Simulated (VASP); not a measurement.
# TiC3 (F-43m) in VASP: further runs

The runs below take TiC3 through relaxation of cell and atoms, with PBE.

Program: VASP 6.6.1. These are calculated values, not measurements. Logs are shortened: lines on timing, memory, paths and dates and some standing lists are left out, and cuts for length are marked.

**1. Starting point**

It takes space group F-43m (No. 216, cubic). Conventional cell: a = 8.035 Å, b = 8.035 Å, c = 8.035 Å, α = 90.00°, β = 90.00°, γ = 90.00°. Ti (site symmetry -43m) is surrounded by 6 C at 2.72 Å. Ti (site symmetry -43m) has 12 C at 2.93 Å as nearest neighbours. Around C (site symmetry 2mm) lie 4 C at 1.83 Å.

The cell was built by a generator and needn't be a form met in nature.

**2. Relaxation of cell and atoms, PBE**

File INCAR:

```
PREC     = Normal         # precision mode
ENCUT    = 520            # plane-wave cutoff, eV
EDIFF    = 1E-4           # SCF threshold, eV
ISMEAR   = 0              # smearing method
SIGMA    = 0.15           # smearing width, eV
LREAL    = F              # projectors in reciprocal space
LASPH    = T              # aspherical terms in the spheres
NELM     = 60             # most SCF steps
ALGO     = Fast           # electronic algorithm
ISIF     = 3              # what is computed and relaxed
LWAVE    = F              # write WAVECAR
LCHARG   = F              # write CHGCAR
GGA      = PE             # functional
IBRION   = 2              # ionic algorithm
NSW      = 24             # ionic steps
EDIFFG   = -0.08          # ionic threshold
```

File KPOINTS:

```
Automatic mesh
0
Gamma
  4 4 4
```

File POSCAR:

```
TiC3
1.0
    0.0000000000      4.0173241500      4.0173241500
    4.0173241500      0.0000000000      4.0173241500
    4.0173241500      4.0173241500      0.0000000000
Ti C
2 6
Direct
    0.0000000000      0.0000000000      0.0000000000
    0.7500000000      0.7500000000      0.7500000000
    0.6609407700      0.3390592300      0.3390592300
    0.3390592300      0.6609407700      0.6609407700
    0.3390592300      0.3390592300      0.6609407700
    0.6609407700      0.6609407700      0.3390592300
    0.6609407700      0.3390592300      0.6609407700
    0.3390592300      0.6609407700      0.3390592300
```

Potentials or basis: VASP PAW PBE potentials, release 64 (Ti_sv, C).

Started as:

```sh
$ cat potpaw_PBE.64/Ti_sv/POTCAR potpaw_PBE.64/C/POTCAR > POTCAR
$ mpirun -np 1 vasp_std > vasp.out
```

OUTCAR:

```text
PREC = Normal
   ENCUT = 520
   EDIFF = 1E-4
   ISMEAR = 0
   LREAL = F
   LASPH = T
   NELM = 60
   ISIF = 3
   GGA = PE
   IBRION = 2
   NSW = 24
   EDIFFG = -0.08

 ion  position               nearest neighbor table
   1  0.000  0.000  0.000-
   2  0.750  0.750  0.750-
   3  0.661  0.339  0.339-   5 1.83   6 1.83   7 1.83   8 1.83
   4  0.339  0.661  0.661-   5 1.83   6 1.83   7 1.83   8 1.83
   5  0.339  0.339  0.661-   3 1.83   4 1.83   7 1.83   8 1.83
   6  0.661  0.661  0.339-   3 1.83   4 1.83   7 1.83   8 1.83
   7  0.661  0.339  0.661-   3 1.83   4 1.83   5 1.83   6 1.83
   8  0.339  0.661  0.339-   3 1.83   4 1.83   5 1.83   6 1.83

  LATTYP: Found a face centered cubic cell.
 ALAT       =     8.0346483000

  Lattice vectors:

 A1 = (   0.0000000000,   4.0173241500,   4.0173241500)
 A2 = (   4.0173241500,   0.0000000000,   4.0173241500)
 A3 = (   4.0173241500,   4.0173241500,   0.0000000000)

Analysis of symmetry for initial positions (statically):
=====================================================================
 Subroutine PRICEL returns:
 Original cell was already a primitive cell.

 Routine SETGRP: Setting up the symmetry group for a
 face centered cubic supercell.

 Subroutine GETGRP returns: Found 24 space group operations
 (whereof 24 operations were pure point group operations)
 out of a pool of 48 trial point group operations.

The static configuration has the point symmetry T_d .

Analysis of symmetry for dynamics (positions and initial velocities):
=====================================================================
 Subroutine PRICEL returns:
 Original cell was already a primitive cell.

 Routine SETGRP: Setting up the symmetry group for a
 face centered cubic supercell.

 Subroutine GETGRP returns: Found 24 space group operations
 (whereof 24 operations were pure point group operations)
 out of a pool of 48 trial point group operations.

The dynamic configuration has the point symmetry T_d .

 Subroutine INISYM returns: Found 24 space group operations
 (whereof 24 operations are pure point group operations),
 and found     1 'primitive' translations

----------------------------------------------------------------------------------------

                                     Primitive cell

  volume of cell :     129.6703

  direct lattice vectors                    reciprocal lattice vectors
     0.000000000  4.017324150  4.017324150    -0.124460955  0.124460955  0.124460955
     4.017324150  0.000000000  4.017324150     0.124460955 -0.124460955  0.124460955
     4.017324150  4.017324150  0.000000000     0.124460955  0.124460955 -0.124460955

  length of vectors
     5.681354297  5.681354297  5.681354297     0.215572698  0.215572698  0.215572698

  position of ions in fractional coordinates (direct lattice)
     0.000000000  0.000000000  0.000000000
     0.750000000  0.750000000  0.750000000
     0.660940770  0.339059230  0.339059230
     0.339059230  0.660940770  0.660940770
     0.339059230  0.339059230  0.660940770
     0.660940770  0.660940770  0.339059230
     0.660940770  0.339059230  0.660940770
     0.339059230  0.660940770  0.339059230

  ion indices of the primitive-cell ions
   primitive index   ion index
                 1           1
                 2           2
                 3           3
                 4           4
                 5           5
                 6           6
                 7           7
                 8           8

----------------------------------------------------------------------------------------

 KPOINTS: Automatic mesh

Automatic generation of k-mesh.
 Grid dimensions read from file:
 generate k-points for:    4    4    4

 Generating k-lattice:

  Cartesian coordinates                     Fractional coordinates (reciprocal lattice)
    -0.031115239  0.031115239  0.031115239     0.250000000  0.000000000  0.000000000
     0.031115239 -0.031115239  0.031115239     0.000000000  0.250000000  0.000000000
     0.031115239  0.031115239 -0.031115239     0.000000000  0.000000000  0.250000000

  Length of vectors
     0.053893174  0.053893174  0.053893174

  Shift w.r.t. Gamma in fractional coordinates (k-lattice)
     0.000000000  0.000000000  0.000000000

 Subroutine IBZKPT returns following result:
 ===========================================

 Found      8 irreducible k-points:

 Following reciprocal coordinates:
            Coordinates               Weight
  0.000000  0.000000  0.000000      1.000000
  0.250000  0.000000  0.000000      8.000000
  0.500000  0.000000  0.000000      4.000000
  0.250000  0.250000  0.000000      6.000000
  0.500000  0.250000  0.000000     24.000000
 -0.250000  0.250000  0.000000     12.000000
  0.500000  0.500000  0.000000      3.000000
 -0.250000  0.500000  0.250000      6.000000
   k-points           NKPTS =      8   k-points in BZ     NKDIM =      8   number of bands    NBANDS=     29
   number of dos      NEDOS =    301   number of ions     NIONS =      8
   total plane-waves  NPLWV =  32768
   dimension x,y,z NGX =    32 NGY =   32 NGZ =   32
   dimension x,y,z NGXF=    64 NGYF=   64 NGZF=   64
   ions per type =               2   6
   NGX,Y,Z   is equivalent  to a cutoff of   9.36,  9.36,  9.36 a.u.
   NGXF,Y,Z  is equivalent  to a cutoff of  18.73, 18.73, 18.73 a.u.
 SYSTEM =  unknown system
   PREC   = normal    normal or accurate (medium, high low for compatibility)
   ISTART =      0    job   : 0-new  1-cont  2-samecut
   ICHARG =      2    charge: 1-file 2-atom 10-const
   ISPIN  =      1    spin polarized calculation?
   LNONCOLLINEAR =      F non collinear calculations
   LSORBIT =      F    spin-orbit coupling
   LASPH  =      T    aspherical Exc in radial PAW
   ENCUT  =  520.0 eV  38.22 Ry    6.18 a.u.  10.56 10.56 10.56*2*pi/ulx,y,z
   NELM   =     60;   NELMIN=  2; NELMDL= -5     # of ELM steps
   EDIFF  = 0.1E-03   stopping-criterion for ELM
   LREAL  =      F    real-space projection
   EDIFFG = -.8E-01   stopping-criterion for IOM
   NSW    =     24    number of steps for IOM
   IBRION =      2    ionic relax: 0-MD 1-quasi-New 2-CG
   NFREE  =      1    steps in history (QN), initial steepest desc. (CG)
   ISIF   =      3    stress and relaxation
   ISYM   =      2    0-nonsym 1-usesym 2-fastsym
   POTIM  = 0.5000    time-step for ionic-motion
   TEBEG  =    0.0;   TEEND  =   0.0 temperature during run
   PSTRESS=    0.0 pullay stress
   NELECT =      48.0000    total number of electrons
   NUPDOWN=      -1.0000    fix difference up-down
   EMIN   =  10.00;   EMAX   =-10.00  energy-range for DOS
   EFERMI =   0.00;   METHOD = LEGACY
   ISMEAR =     0;   SIGMA  =   0.15  broadening in eV -4-tet -1-fermi 0-gaus
   EFERMI_NEDOS =   21; number of points for ismear=-14 and -15
   IALGO  =     68    algorithm
   IMIX   =      4    mixing-type and parameters
     AMIX     =   0.40;   BMIX     =  1.00
     AMIX_MAG =   1.60;   BMIX_MAG =  1.00
  volume/ion in A,a.u.               =      16.21       109.38
  Fermi-wavevector in a.u.,A,eV,Ry     =   1.175461  2.221300 18.799299  1.381709
  Thomas-Fermi vector in A             =   2.311842
   LORBIT       =      0    0 simple, 1 ext, 2 COOP (PROOUT), +10 PAW based schemes
   GGA     = PE    functional components
   LHFCALC =     F    Hartree Fock is set to
   AEXX    =    0.0000 exact exchange contribution
   IVDW    =     0    specifies the selected vdW correction
   LEPSILON=     F    determine dielectric tensor
   LRPA    =     F    only Hartree local field effects (RPA)
 conjugate gradient relaxation of ions
 non-spin polarized calculation
 RMM-DIIS sequential band-by-band and
 Gauss-broadening in eV      SIGMA  =   0.15
  energy-cutoff  :      520.00
  volume of cell :      129.67
 maximum number of plane-waves:      3511
   NGX = 21   NGY = 21   NGZ = 21

--------------------------------------- Ionic step        1  -------------------------------------------

 number of electron      48.0000039 magnetization

 Free energy of the ion-electron system (eV)
  ---------------------------------------------------
  ext. energy  EPLUGINS =         0.00000000
  ---------------------------------------------------
  free energy    TOTEN  =       -53.77228128 eV

  energy without entropy =      -53.69831900  energy(sigma->0) =      -53.73530014

 E-fermi :   3.6267     XC(G=0):  -9.1487

 val. band max:        3.6066377574   @ k =   0.5000   0.2500   0.0000
 cond. band min:       3.7384450995   @ k =   0.2500   0.0000   0.0000
 fundamental gap:      0.1318073420
 Fermi energy:         3.6267400950

 k-point     1 :       0.0000    0.0000    0.0000
  band No.  band energies     occupation
      1     -54.4544      2.00000
      2     -54.2342      2.00000
      3     -30.6971      2.00000
      4     -30.6971      2.00000
      5     -30.6971      2.00000
      6     -30.4511      2.00000
[... 21 lines left out ...]
     28       4.9349      0.00000
     29       4.9352      0.00000
[... 454 lines left out ...]
 POSITION                                       TOTAL-FORCE (eV/Angst)
 -----------------------------------------------------------------------------------
      3.39768     -0.00000      3.39768         0.000000     -0.000000      0.000000
      5.09652      5.09652      5.09652         0.000000     -0.000000     -0.000000
      2.14175      3.39768      3.39768         2.119480     -0.000000     -0.000000
      4.65361      3.39768      3.39768        -2.119480     -0.000000      0.000000
      3.39768      3.39768      2.14175         0.000000     -0.000000      2.119480
      3.39768      3.39768      4.65361         0.000000     -0.000000     -2.119480
      3.39768      4.65361      3.39768         0.000000     -2.119480      0.000000
      3.39768      2.14175      3.39768         0.000000      2.119480     -0.000000
 -----------------------------------------------------------------------------------
    total drift:                                0.000000      0.000000     -0.000000

  FREE ENERGIE OF THE ION-ELECTRON SYSTEM (eV)
  ---------------------------------------------------
  free  energy   TOTEN  =       -62.1004388868 eV

  energy  without entropy=      -62.0681679432  energy(sigma->0) =      -62.08430342

--------------------------------------- Ionic step        7  -------------------------------------------

 number of electron      48.0000021 magnetization

 Free energy of the ion-electron system (eV)
  ---------------------------------------------------
  ext. energy  EPLUGINS =         0.00000000
  ---------------------------------------------------
  free energy    TOTEN  =       -62.70761130 eV

  energy without entropy =      -62.67939580  energy(sigma->0) =      -62.69350355

 E-fermi :   8.8354     XC(G=0): -11.8584

 val. band max:        8.6786389715   @ k =   0.5000   0.2500   0.0000
 cond. band min:       8.9750821210   @ k =  -0.2500   0.2500   0.0000
 fundamental gap:      0.2964431495
 Fermi energy:         8.8353896799

 k-point     1 :       0.0000    0.0000    0.0000
  band No.  band energies     occupation
      1     -48.8781      2.00000
      2     -47.8393      2.00000
      3     -25.1919      2.00000
      4     -25.1919      2.00000
      5     -25.1919      2.00000
      6     -24.1643      2.00000
[... 21 lines left out ...]
     28      10.3355      0.00000
     29      10.3355      0.00000
[... 235 lines left out ...]
 VOLUME and BASIS-vectors are now :
 -----------------------------------------------------------------------------
  energy-cutoff  :      520.00
  volume of cell :       73.75
      direct lattice vectors                 reciprocal lattice vectors
     0.000000000  3.328426158  3.328426158    -0.150221148  0.150221148  0.150221148
     3.328426158 -0.000000000  3.328426158     0.150221148 -0.150221148  0.150221148
     3.328426158  3.328426158 -0.000000000     0.150221148  0.150221148 -0.150221148

 POSITION                                       TOTAL-FORCE (eV/Angst)
 -----------------------------------------------------------------------------------
      0.00000      0.00000      0.00000         0.000000      0.000000      0.000000
      4.99264      4.99264      4.99264         0.000000      0.000000      0.000000
      2.14622      3.32843      3.32843         0.016048      0.000000      0.000000
      4.51064      3.32843      3.32843        -0.016048      0.000000      0.000000
      3.32843      3.32843      2.14622         0.000000      0.000000      0.016048
      3.32843      3.32843      4.51064         0.000000      0.000000     -0.016048
      3.32843      4.51064      3.32843         0.000000     -0.016048      0.000000
      3.32843      2.14622      3.32843         0.000000      0.016048      0.000000
 -----------------------------------------------------------------------------------
    total drift:                               -0.000000     -0.000000      0.000000

  FREE ENERGIE OF THE ION-ELECTRON SYSTEM (eV)
  ---------------------------------------------------
  free  energy   TOTEN  =       -62.7076113036 eV

  energy  without entropy=      -62.6793958033  energy(sigma->0) =      -62.69350355

 reached required accuracy - stopping structural energy minimisation
```

Wall time 2.7 min (1 thread of Intel Xeon Platinum 8488C (Sapphire Rapids), shared host); peak memory 0.19 GiB.

Results:

```
Free energy                            : -62.7076 eV
Relaxed volume                         : 9.22 Å³/atom
Relaxed cell                           : a = 4.707 Å, b = 4.707 Å, c = 4.707 Å, α = 60.00°, β = 60.00°, γ = 60.00°
Space group after relaxing (to 0.05 Å) : F-43m (No. 216)
Energy gained by relaxing              : 1116.9 meV/atom
Ionic steps                            : 7
Pressure after relaxing                : -0.8 GPa
Largest force after relaxing           : 0.016 eV/Å
Band gap on the k mesh                 : none (metal or under the smearing width)
```

Forces in eV/Å, atoms in the order of the input:
```
Ti   0.000  0.000  0.000
Ti   0.000  0.000  0.000
C    0.016  0.000  0.000
C   -0.016  0.000  0.000
C    0.000  0.000  0.016
C    0.000  0.000 -0.016
C    0.000 -0.016  0.000
C    0.000  0.016  0.000
```

The path:
| step | energy change (eV) | largest force (eV/Å) | pressure (GPa) | volume (Å³) |
| --- | --- | --- | --- | --- |
| 1 | 0.0000 | 1.9728 | -31.75 | 129.67 |
| 2 | -2.8047 | 13.5505 | 37.10 | 78.25 |
| 3 | -5.4844 | 4.3866 | -10.83 | 94.29 |
| 4 | -8.6246 | 1.3318 | 18.94 | 68.69 |
| 5 | -8.6964 | 1.9011 | 11.73 | 71.19 |
| 6 | -8.3282 | 2.1195 | -16.02 | 78.45 |
| 7 | -8.9353 | 0.0160 | -0.84 | 73.75 |

Final structure:
```
Ti C
1.0
     0.00000    3.32843    3.32843
     3.32843    0.00000    3.32843
     3.32843    3.32843    0.00000
Ti C
2 6
Direct
  0.00000 0.00000 0.00000
  0.75000 0.75000 0.75000
  0.67759 0.32241 0.32241
  0.32241 0.67759 0.67759
  0.32241 0.32241 0.67759
  0.67759 0.67759 0.32241
  0.67759 0.32241 0.67759
  0.32241 0.67759 0.32241
```

Levels at points of the mesh, in eV from the Fermi level:
```
           k point  band 22  band 23  band 24  band 25  band 26  band 27
(0.00, 0.00, 0.00)     0.71     0.71     0.71     1.06     1.06     1.50
(0.50, 0.00, 0.00)    -2.56    -2.56    -0.76     1.24     1.24     1.72
(0.50, 0.50, 0.00)    -2.23    -0.89    -0.89     0.62     0.62     1.20
```

Caveat: the volume moved by over 15 % at a fixed basis, so the end points are rough; the relaxation stopped at a loose force limit of 0.08 eV/Å, so its end isn't a converged minimum.

[end of part 1 of 2]
